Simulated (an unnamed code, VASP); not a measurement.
## ZnS in VASP and in the unnamed code

Contents of INCAR:

```
SYSTEM = ZnS
PREC = Accurate
ENCUT = 520
EDIFF = 1E-7
ISMEAR = 0
SIGMA = 0.02
LREAL = .False.
LASPH = .True.
NELM = 100
ALGO = Normal
ISIF = 2
LWAVE = .False.
LCHARG = .False.
LDIPOL = .True.
IDIPOL = 3
DIPOL = 0.5 0.5 0.500
GGA = PE
IVDW = 12
NBANDS = 16
```

Contents of KPOINTS:

```
Automatic mesh
0
Gamma
  9 9 1
  0 0 0
```

POSCAR

```
ZnS
1.0
    3.8698825579      0.0000000000      0.0000000000
   -1.9349412790      3.3514166048      0.0000000000
    0.0000000000      0.0000000000     28.0000000000
Zn S
1 1
Direct
    0.3333333333      0.6666666667      0.5000325649
    0.6666666667      0.3333333333      0.4999674351
```

Input for the unnamed code:

```yaml
crystal:
  lattice:
    - [3.8698825579, 0.0, 0.0]
    - [-1.934941279, 3.3514166048, 0.0]
    - [0.0, 0.0, 28.0]
  atoms:
    - { symbol: Zn, position: [0.3333333333, 0.6666666667, 0.5000325649] }
    - { symbol: S, position: [0.6666666667, 0.3333333333, 0.4999674351] }
  periodic: [true, true, false]
basis:
  ecutwfc: 420
kpoints:
  mp_grid: { grid: [9, 9, 1] }
  band_path:
    path:
      - [0, 0, 0]
      - [0.5, 0, 0]
      - [0.333333333333, 0.333333333333, 0]
      - [0, 0, 0]
    npoints: 16
hamiltonian:
  xc: pbe
  dispersion: d3bj
scf:
  occupations: { method: gaussian, width: 0.02 }
output:
  forces: true
  stress: true
  eigenvalues: true
  populations: true
  dos: { projected: true, de: 0.02, nscf_kmesh: { grid: [18, 18, 1] } }
  bader: true
```

Alike in both runs: task single point; functional PBE; dispersion D3(BJ); k mesh 9 × 9 × 1; occupations gaussian, width 0.02 eV; no spin polarisation.

|  | VASP | unnamed code |
| --- | --- | --- |
| version | VASP 6.6.1 | unnamed code |
| potentials or method | VASP PAW PBE potentials, release 64 (Zn, S) | scalar-relativistic, plane waves, PAW |
| plane-wave cutoff (eV) | 520 | 420 |
| valence electrons in the cell | 18 | 18 |

The unnamed code gave:

| Property | Result |
| --- | --- |
| gap on the k mesh at the Fermi level (eV) | 2.60 |
| least direct gap on the mesh (eV) | 2.60 |
| dispersion energy (meV/atom) | -129.2 |

Question: What did VASP give for the same quantities?

Answer: gap on the k mesh at the Fermi level (eV): 2.60; least direct gap on the mesh (eV): 2.60; dispersion energy (meV/atom): -129.3.

Expect the measured gap to be larger: semilocal functionals such as PBE lack the derivative discontinuity.
